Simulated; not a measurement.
BaO (CsCl type), relaxed with r2SCAN in a plane-wave code. It is cubic, Pm-3m (No. 221); conventional cell a = 3.319 Å, 18.28 Å³ an atom. Ba is surrounded by 8 O at 2.87 Å; O is surrounded by 8 Ba at 2.87 Å.

The axes x, y and z are those of this cell:
```xyz
2
Lattice="3.3189 0.0000 0.0000 0.0000 3.3189 0.0000 0.0000 0.0000 3.3189" Properties=species:S:1:pos:R:3 pbc="T T T"
Ba    0.0000    0.0000    0.0000
O     1.6595    1.6595    1.6595
```

Unstrained: PBE gives a direct gap of 1.858 eV at Γ. With r2SCAN the gap is 2.275 eV and direct, at Γ. HSE06 gives a direct gap of 3.175 eV at Γ. Meshes: PBE 8×8×8, r2SCAN 8×8×8, HSE06 6×6×6. Strains are changes of length per length. After each strain the atoms were relaxed again with r2SCAN within the symmetry that the strain leaves, so tilts or polar shifts that break it weren't tested; points keep the names that they have in the unstrained zone. Spin-unpolarised throughout. Whether this structure exists isn't addressed.

Task: Apply uniaxial +0.3 % along x, other directions held. How far does the gap move, against the unstrained cell?

Result: PBE: the gap goes from 1.858 to 1.855 eV (-0.003 eV); with r2SCAN the top three valence levels at Γ, degenerate before, become 2+1 from the top over 13 meV. r2SCAN: the gap goes from 2.275 to 2.270 eV (-0.005 eV). HSE06: the gap goes from 3.175 to 3.172 eV (-0.003 eV). The r2SCAN energy rises by 0.1 meV an atom.

Task: Estimate what uniaxial -5.56 % along [111], other directions held does to the gap.

Result: PBE: the gap goes from 1.858 to 1.717 eV (-0.141 eV); with r2SCAN the top three valence levels at Γ, degenerate before, become 1+2 from the top over 200 meV. r2SCAN: the gap goes from 2.275 to 2.147 eV (-0.128 eV). HSE06: the gap goes from 3.175 to 3.057 eV (-0.118 eV). The r2SCAN energy rises by 20.2 meV an atom.

Task: Apply epitaxial +0.93 % in the xy plane, free normal strain -0.03 %. How far does the gap move, against the unstrained cell?

Result: PBE: the gap goes from 1.858 to 1.837 eV (-0.021 eV); with r2SCAN the top three valence levels at Γ, degenerate before, become 1+2 from the top over 43 meV. r2SCAN: the gap goes from 2.275 to 2.249 eV (-0.026 eV). HSE06: the gap goes from 3.175 to 3.154 eV (-0.021 eV). The r2SCAN energy rises by 2.4 meV an atom.

Spin-orbit coupling is left out.

The meshes of the hybrids are coarse, so their gaps aren't converged to the digits shown.

The splittings at Γ are without spin-orbit coupling, which regroups them where it is of like size or larger.

Timing: 15 timed runs behind this (inputs of 2 atoms) needed 0.88 s to 2.5 min of wall time each (median 6.6 s), on 2 to 4 threads (processor not recorded). Of these: PBE single point (3 runs), 0.88 to 0.98 s each on 4 threads; r2SCAN single point (4 runs), 1.8 to 6.6 s each on 2 to 4 threads; PBE band structure, 4.6 s on 2 threads; PBE relaxation, 20 s on 2 threads; r2SCAN relaxation, 24 s on 2 threads; HSE06 single point (4 runs), 26 s to 2.5 min each on 2 to 4 threads. Launch command of the longest: `dft run input.yaml --threads 2 --pin off --max-ram 2211MiB --backend cpu --events-out ev --progress --plain --runs-dir out`. Each time covers all that its run computed. The program was a development build.
